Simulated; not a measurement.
**Structure search for CuGe3Sb2I**

Level of theory: DFT PBE, scalar-relativistic, plane waves, PAW. All cells share a 420 eV cutoff and Γ-centred k meshes spaced at most about 0.3 Å⁻¹ (about 0.25 or finer for metals, 2π included). No spin polarisation.

The zero of energy is the elements' standard structures at the same level; no fitted shifts are applied.

These are static total energies at zero pressure. Larger cells and other orderings weren't all tried, so the list isn't exhaustive. The k mesh leaves some 4 meV/atom of noise in the energy of each metallic cell. Spin–orbit coupling, which can matter for I and Sb, is left out. No Hubbard U is applied to the 3d shell of Cu. The reference form of I is held partly by dispersion forces, which this level lacks.

Invented guesses were relaxed alike, and ends that match in structure were merged. ΔE counts from the first row. Coordination counts I or Sb atoms around Cu and Ge (for each partner element, those within 1.25 times its shortest distance or 1.15 times the sum of covalent radii, where it is the nearest in units of that sum or under 1.3; the shortest distance is added where it exceeds 1.18 times the sum of covalent radii; a slash parts the counts of unlike sites). The ends were matched against large subsets of the Crystallography Open Database and the Materials Project, so a missing match doesn't prove that a structure is unreported.

| # | reached from | type and space group | atoms | Å³/atom | coordination | ΔE (meV/atom) | gap on mesh (eV) | in databases |
| --- | --- | --- | --- | --- | --- | --- | --- | --- |
| 1 | random cell | Pmm2 (No. 25) | 7 | 25.9 | Cu 4, Ge 2/6 | 0 | 0.00 | no match |
| 2 | Ba3ZnN2O type (P4/mmm) | P4/mmm (No. 123) | 7 | 26.3 | Cu 8 from 4.2 Å, Ge 2 from 3.2 Å/4 | 35 | 0.00 | no match |
| 3 | random cell | P-6m2 (No. 187) | 7 | 27.7 | Cu 6 from 4.1 Å, Ge 2 from 3.4 Å/3 | 45 | 0.00 | no match |

The lowest: Space group Pmm2 (No. 25), orthorhombic, a = 4.100 Å, b = 10.014 Å, c = 4.415 Å. Around Cu lie 4 Ge at 2.52–2.66 Å and 4 Sb at 2.94 Å; Ge on a site of symmetry m has 2 Cu at 2.52–2.66 Å, 1 Ge at 2.71 Å and 2 Sb at 2.73 Å; around Ge on a site of symmetry mm2 lie 4 I at 3.00–3.03 Å and 2 Sb at 3.01 Å; Sb is surrounded by 2 Ge at 2.73 Å, 2 Cu at 2.94 Å and 1 Ge at 3.01 Å; I has 4 Ge at 3.00–3.03 Å. Its energy over the elements is +0.16 eV/atom. It can't be a ground state, since the elements alone are lower. An observed structure of this formula, if there is one, may be missing.

Space group Pmm2 (No. 25). a = 4.100 Å, b = 10.014 Å, c = 4.415 Å, α = 90.00°, β = 90.00°, γ = 90.00°
```csv
atom,site,symmetry,x,y,z
Cu,1d,mm2,0.5000,0.5000,0.4159
Ge,2h,m..,0.5000,0.6354,0.9351
Ge,1a,mm2,0.0000,0.0000,0.6185
Sb,2g,m..,0.0000,0.7011,0.5546
I,1c,mm2,0.5000,0.0000,0.1229
```

The second: Space group P4/mmm (No. 123), tetragonal, a = 3.838 Å, c = 12.478 Å. Cu is surrounded by 2 Ge at 2.37 Å and 4 Ge at 2.71 Å; around Ge on a site of symmetry 4mm lie 1 Cu at 2.37 Å and 4 Sb at 2.85 Å; around Sb lie 4 Ge at 2.85 Å, 1 I at 3.00 Å and 1 Ge at 3.24 Å; around I lie 2 Sb at 3.00 Å; 1 more site not described. The shortest distance is 2.52 Å (Cu–Ge) in the first and 2.37 Å (Cu–Ge) in the second. Cells relaxed within their symmetry can be saddle points. Some structure types and database cells were kept out of the candidates from the start, so a known form may be missing.
